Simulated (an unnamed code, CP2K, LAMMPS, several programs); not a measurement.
Energy against volume for CSi, ordered on the diamond lattice (R-3m) with 4 atoms a cell, at fixed shape and fractional coordinates, computed by several methods (PBE and r2SCAN, where shown, with plane waves in the unnamed code); the cell shown is that of r2SCAN. With free coordinates or axes held, a curve is too stiff, and on another method's shape its minimum isn't the method's own volume. The symmetry is R-3m (No. 166, trigonal); conventional cell a = 3.083 Å, c = 15.964 Å, 10.95 Å³ an atom. C is surrounded by 1 C at 1.62 Å and 3 Si at 1.90 Å; Si is surrounded by 3 C at 1.90 Å and 1 Si at 2.38 Å. Computed, not measured; no magnetism was allowed, and whether the structure is a known phase isn't checked. Energies count from each curve's lowest point; fits are third-order Birch-Murnaghan.

```cif
data_structure
_symmetry_space_group_name_H-M 'R-3m:H'
_symmetry_Int_Tables_number 166
_cell_length_a 3.0832
_cell_length_b 3.0832
_cell_length_c 15.9637
_cell_angle_alpha 90.000
_cell_angle_beta 90.000
_cell_angle_gamma 120.000
_cell_volume 131.42
loop_
_atom_site_label
_atom_site_type_symbol
_atom_site_symmetry_multiplicity
_atom_site_Wyckoff_symbol
_atom_site_fract_x
_atom_site_fract_y
_atom_site_fract_z
_atom_site_occupancy
C1 C 6 c 0.66667 0.33333 0.78252 1
Si1 Si 6 c 0.00000 0.00000 0.92547 1
```

Task: PBE, on the shape of its own relaxed cell, gives
```tsv
V (Å³/atom)	E (meV/atom)
10.428	27.08
10.760	6.44
11.093	0.00
11.426	5.79
11.759	22.11
```
What equilibrium volume and bulk modulus follow?

Result: V₀ = 11.09 Å³ an atom and B₀ = 196 GPa.

Task: PBE/SZV (CP2K), on the shape of the cell shown, gives
```csv
V (Å³/atom),E (meV/atom)
9.637,283.53
10.295,115.97
10.952,27.84
11.609,0.00
12.266,18.02
```
What equilibrium volume and bulk modulus follow?

Result: V₀ = 11.65 Å³ an atom and B₀ = 194 GPa.

r2SCAN, on the shape of its own relaxed cell:
```
V (Å³/atom)  E (meV/atom)
     10.295         28.39
     10.623          6.75
     10.952          0.00
     11.280          6.09
     11.609         23.25
```
V₀ = 10.95 Å³ an atom and B₀ = 208 GPa.

Task: SiC_Erhart-Albe.tersoff (LAMMPS), on the shape of its own relaxed cell, gives
```
V (Å³/atom)  E (meV/atom)
     10.020         28.77
     10.340          6.81
     10.660          0.00
     10.980          6.16
     11.299         23.40
```
What equilibrium volume and bulk modulus follow?

Result: V₀ = 10.66 Å³ an atom and B₀ = 216 GPa.

light PBE (260 eV and a coarse mesh), on the shape of the cell shown:
```csv
V (Å³/atom),E (meV/atom)
10.076,79.56
10.514,35.29
10.952,3.34
11.390,0.00
11.828,20.99
12.266,56.57
```
The points scatter about the fit by more than 0.3 meV an atom, since at so low a cutoff the number of plane waves jumps with the volume, so no fit is quoted.

Wall-clock times with 4 atoms in the input, where recorded: PBE single point in the unnamed code (11 runs), 0.34 to 1.5 s each on 2 threads; r2SCAN single point in the unnamed code (5 runs), 3.1 to 3.2 s each on 2 threads. They ran on Arm Neoverse V1. The times give a sense of scale, and aren't a controlled comparison. The hosts were shared with other jobs. The unnamed code was a development build.
